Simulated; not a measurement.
## Polymorphs and borrowed structures of InSbSe4

InSbSe4 was placed in 7 structures, borrowed from other compounds or built from prototypes, and relaxed with PBEsol and then r2SCAN+rVV10, symmetry kept. Energies are static, from a final single point; gaps are the least over its mesh and special points. The cells were built from prototypes, so some may not be known phases; spin polarisation is off.

| start | ends in | volume (Å³/atom) | energy, r2SCAN+rVV10 (meV/atom) | gap, r2SCAN+rVV10 (eV) | shaken (PBEsol) |
| --- | --- | --- | --- | --- | --- |
| AlSbO4 type (No. 65) | Cmmm | 27.47 | 151 | metal | falls 231 meV |
| BPS4 type (No. 23) | I222 | 32.27 | 48 | 1.26 | falls 107 meV |
| BPO4 type (No. 82) | I-4 | 30.45 | 0 | 1.34 | returns (6 atoms) |
| BaSrI4 type (No. 166) | R-3m | 23.77 | 265 | metal | falls 111 meV |
| RbAlF4 type (No. 123) | P4/mmm | 35.20 | 719 | metal | falls 560 meV |
| InPS4 type (No. 82) | I-4 | 30.44 | 0 | 1.33 | returns (6 atoms) |
| NaHoF4 type (No. 123) | P4/mmm | 26.01 | 275 | metal | falls 82 meV |

Energies count from the lowest cell; the last column tells what a randomly displaced small cell does when relaxed without symmetry, which tests only the distortions that fit it.

Of the symmetric cells the lowest is the one started from BPO4 type (No. 82), which ends in I-4 (No. 82), 48 meV an atom below the next (BPS4 type (No. 23)). With PBEsol some shaken cells land within 15 meV an atom of the lowest symmetric one. Other structures, not tried here, could lie lower.

The start from InPS4 type (No. 82) relaxes into the same structure as BPO4 type (No. 82). The cells shaken are PBEsol's, whose volumes can differ from those tabled by ten per cent. The falls are PBEsol's, in meV an atom on the shaken cell's own mesh; a cell that falls isn't a minimum, and its place in the table may change once it distorts.

The cells in order of energy (the first three):
- BPO4 type (No. 82): I-4, 30.45 Å³ an atom. In is surrounded by 4 Se at 2.60 Å; Sb is surrounded by 4 Se at 2.50 Å; Se is surrounded by 1 Sb at 2.50 Å and 1 In at 2.60 Å.
- BPS4 type (No. 23): I222, 32.27 Å³ an atom. In is surrounded by 4 Se at 2.62 Å; Sb is surrounded by 4 Se at 2.50 Å; Se is surrounded by 1 Sb at 2.50 Å and 1 In at 2.62 Å.
- AlSbO4 type (No. 65): Cmmm, 27.47 Å³ an atom. Around In lie 6 Se at 2.66–2.81 Å; around Sb lie 6 Se at 2.70 Å; around Se lie 2 In at 2.66 Å and 1 Sb at 2.70 Å; around Se lie 2 Sb at 2.70 Å and 1 In at 2.81 Å.

The lowest symmetric cell:
```xyz
6
Lattice="-2.9299 2.9299 5.3203 2.9299 -2.9299 5.3203 2.9299 2.9299 -5.3203" Properties=species:S:1:pos:R:3 pbc="T T T"
In    2.9299    0.0000    2.6602
Sb    0.0000    0.0000    0.0000
Se    1.3298    1.6075    1.3817
Se    1.6075    4.5299   -1.3817
Se    1.6000    1.3224    6.7020
Se    1.3224   -1.6000    3.9387
```

Spin-orbit coupling is left out, which matters wherever the heavy atoms make up the band edges.

Wall times with 6 atoms in the input: r2SCAN+rVV10 single point (7 runs), 24 s to 2 min each; r2SCAN+rVV10 relaxation (7 runs), 49 s to 3.8 min each; PBEsol relaxation (14 runs), 40 s to 10 min each. They ran on 2 threads of various Arm Neoverse and Intel Xeon processors. Launch command: `dft run input.yaml --threads 2 --pin off --max-ram 2211MiB --backend cpu --events-out ev --progress --plain --runs-dir out`. The times give a sense of scale, and aren't a controlled comparison. The hosts were shared, so the times are rough. The program was a development build.
